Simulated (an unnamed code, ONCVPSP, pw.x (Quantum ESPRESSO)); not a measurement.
Equation-of-state test of one ONCV potential (tantalum (Ta))

```
Element                 : Ta
Generator               : ONCVPSP 4.0.1.1 (patched build)
Type                    : optimised norm-conserving Vanderbilt (ONCV)
Functional              : PBE
Relativity              : scalar-relativistic
Frozen core             : [Kr] 4d10 4f14
Valence charge          : 13
Reference configuration : 5s2 5p6 5d3 (charge +2)
Partial waves           : 5s: rc 1.60 bohr, ncon 4, nbas 8, qcut 7.1 1/bohr, 1 projector; 5p: rc 2.10 bohr, ncon 3, nbas 6, qcut 5.4 1/bohr, 1 projector; 5d: rc 1.95 bohr, ncon 4, nbas 8, qcut 4.9 1/bohr, 2 projectors, debl 2.2 Ha
Local potential         : polynomial inside 1.60 bohr (lpopt 2, dvloc0 2 Ha)
Core correction         : Teter function, fcfact 6, rcfact 2.08
```

Atomic tests: cutoffs needed: 20 Ha and 47 Ha (the cutoffs (Ha) at which the residual kinetic energy of the hardest occupied pseudo-wave falls to 1 and 0.1 mHa per electron); ghost test: no bound ghost flagged; no localised positive-energy state flagged; largest excitation error: +229 meV (all-electron minus pseudo) for 5s1 5p6 5d3 6s2, out of 4 test configurations.

Crystal test: fcc Ta in pw.x 7.5, no spin, 13³ k-points, Fermi–Dirac smearing 0.01 Ry, cutoffs 110/440 Ry. The reference is all-electron LAPW (unnamed code) with the same functional, mesh and smearing; V0 and B0 come from Birch–Murnaghan fits to the pressures at five volumes. Errors are pseudo minus all-electron; Δ is the rms difference of the E(V) curves that follow from these fits, minima aligned, over ±6 % about the mean V0. Mesh and smearing are coarse, so the numbers serve the comparison and aren't converged zero-temperature values; the lattice is a test structure that the element need not adopt.

```
V (Å³/atom)  P all-electron (GPa)  P pseudo (GPa)
     17.984                  9.60           45.60
     18.458                  4.06           37.62
     18.931                 -0.85           30.60
     19.404                 -5.22           24.41
     19.878                 -9.10           18.91
```

All-electron: a0 = 4.224 Å (V0 = 18.84 Å³/atom), B0 = 188.4 GPa.

Pseudopotential: mean pressure error (GPa): +31.73. The pressure does not cross zero within the volumes sampled, so no fit is given. This is a poor potential for the solid.

At the middle volume, how do free energy and pressure move when the wave cutoff is lowered (ecutrho kept at four times it)?

```tsv
cutoff (Ry)	shift of F (meV/atom)	shift of P (GPa)
50	+14.4	+0.06
66	+8.1	-0.01
88	+4.2	+0.12
```

The run at the middle volume (84 k-points, 9 iterations) took about 37 s on one core of a shared host (Neoverse-V2, 96 threads, 742 GiB, load 77).
